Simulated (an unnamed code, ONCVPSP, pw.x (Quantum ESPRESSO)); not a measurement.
Equation-of-state test of one ONCV potential (tantalum (Ta))

Ta, optimised norm-conserving Vanderbilt (ONCV), made with ONCVPSP 4.0.1.1 (patched build) (PBE, scalar-relativistic). Core [Kr] 4d10 4f14, reference 5s2 5p6 5d3 6s2. Waves: 5s+6s: rc 1.45 bohr, ncon 5, nbas 10, qcut 7.4 1/bohr, 2 projectors; 5p: rc 2.10 bohr, ncon 4, nbas 7, qcut 6.7 1/bohr, 1 projector; 5d: rc 1.80 bohr, ncon 4, nbas 7, qcut 5.6 1/bohr, 2 projectors, debl 2.5 Ha. Local part: polynomial inside 0.90 bohr (lpopt 4, dvloc0 1 Ha). Core correction: Teter function, fcfact 3.75, rcfact 1.3.

Crystal test: fcc Ta in pw.x 7.5, no spin, 13³ k-points, Fermi–Dirac smearing 0.01 Ry, cutoffs 130/520 Ry. The reference is all-electron LAPW (unnamed code) with the same functional, mesh and smearing; V0 and B0 come from Birch–Murnaghan fits to the pressures at five volumes. Errors are pseudo minus all-electron; Δ is the rms difference of the E(V) curves that follow from these fits, minima aligned, over ±6 % about the mean V0. Mesh and smearing are coarse, so the numbers serve the comparison and aren't converged zero-temperature values; the lattice is a test structure that the element need not adopt.

| V (Å³/atom) | P all-electron (GPa) | P pseudo (GPa) |
| --- | --- | --- |
| 17.984 | 9.60 | 4.24 |
| 18.458 | 4.06 | -1.02 |
| 18.931 | -0.85 | -5.69 |
| 19.404 | -5.22 | -9.83 |
| 19.878 | -9.10 | -13.51 |

All-electron: a0 = 4.224 Å (V0 = 18.84 Å³/atom), B0 = 188.4 GPa.

Pseudopotential: mean pressure error (GPa): -4.86; a0 (Å): 4.188; a0 error (%): -0.86; B0 error (%): +4.5; Δ (meV/atom): 20.3. This is a poor potential for the solid.

Q: At the middle volume, how do free energy and pressure move when the wave cutoff is lowered (ecutrho kept at four times it)?

A:

```json
{"cutoff (Ry)": "58", "shift of F (meV/atom)": "+34.4", "shift of P (GPa)": "-0.65"}
{"cutoff (Ry)": "78", "shift of F (meV/atom)": "+8.8", "shift of P (GPa)": "-0.26"}
{"cutoff (Ry)": "104", "shift of F (meV/atom)": "+2.3", "shift of P (GPa)": "-0.05"}
```

Input at the middle volume:

```
&control
  calculation='scf', prefix='x', pseudo_dir='./', outdir='./tmp', tstress=.true., disk_io='low'
/
&system
  ibrav=0, nat=1, ntyp=1, ecutwfc=130, ecutrho=520, nbnd=14,
  occupations='smearing', smearing='fd', degauss=0.01
/
&electrons
  conv_thr=1e-09, mixing_beta=0.4, electron_maxstep=70
/
ATOMIC_SPECIES
Ta 1.0 Ta.UPF
CELL_PARAMETERS angstrom
  0.00000000 2.11534489 2.11534489
  2.11534489 0.00000000 2.11534489
  2.11534489 2.11534489 0.00000000
ATOMIC_POSITIONS crystal
Ta 0.0000 0.0000 0.0000
K_POINTS automatic
13 13 13 0 0 0
```

```bash
pw.x < Ta.scf.in > Ta.scf.out
```

Lines of the output:

```
Message from routine setup:
     using ibrav=0 with symmetry is DISCOURAGED, use correct ibrav instead
     lattice parameter (alat)  =       5.6532  a.u.
     unit-cell volume          =     127.7527 (a.u.)^3
     number of electrons       =        13.00
     number of Kohn-Sham states=           14
     kinetic-energy cutoff     =     130.0000  Ry
     charge density cutoff     =     520.0000  Ry
     scf convergence threshold =      1.0E-09
     Exchange-correlation= PBE
     number of k points=    84  Fermi-Dirac smearing, width (Ry)=  0.0100
     iteration #  1     ecut=   130.00 Ry     beta= 0.40
     total energy              =    -125.59024876 Ry
     estimated scf accuracy    <       0.03257132 Ry
     iteration #  2     ecut=   130.00 Ry     beta= 0.40
     total energy              =    -125.59012690 Ry
     estimated scf accuracy    <       0.00633676 Ry
     iteration #  3     ecut=   130.00 Ry     beta= 0.40
     total energy              =    -125.59084850 Ry
     estimated scf accuracy    <       0.00034906 Ry
     iteration #  4     ecut=   130.00 Ry     beta= 0.40
     total energy              =    -125.59090682 Ry
     estimated scf accuracy    <       0.00000330 Ry
     iteration #  5     ecut=   130.00 Ry     beta= 0.40
     total energy              =    -125.59091024 Ry
     estimated scf accuracy    <       0.00000096 Ry
     iteration #  6     ecut=   130.00 Ry     beta= 0.40
     total energy              =    -125.59091023 Ry
     estimated scf accuracy    <       0.00000032 Ry
     iteration #  7     ecut=   130.00 Ry     beta= 0.40
     total energy              =    -125.59091027 Ry
     estimated scf accuracy    <          7.2E-09 Ry
     iteration #  8     ecut=   130.00 Ry     beta= 0.40
     the Fermi energy is    17.6325 ev
!    total energy              =    -125.59091027 Ry
     estimated scf accuracy    <          8.9E-10 Ry
     smearing contrib. (-TS)   =      -0.00535561 Ry
     The total energy is F=E-TS. E is the sum of the following terms:
     one-electron contribution =     -20.07242687 Ry
     hartree contribution      =      15.41466370 Ry
     xc contribution           =     -24.01012889 Ry
     ewald contribution        =     -96.91766260 Ry
     convergence has been achieved in   8 iterations
          total   stress  (Ry/bohr**3)                   (kbar)     P=      -56.91
```

The run at the middle volume (84 k-points, 8 iterations) took about 2.4 min on one core of a shared host (Neoverse-N1, 64 threads, 124 GiB, load 58).
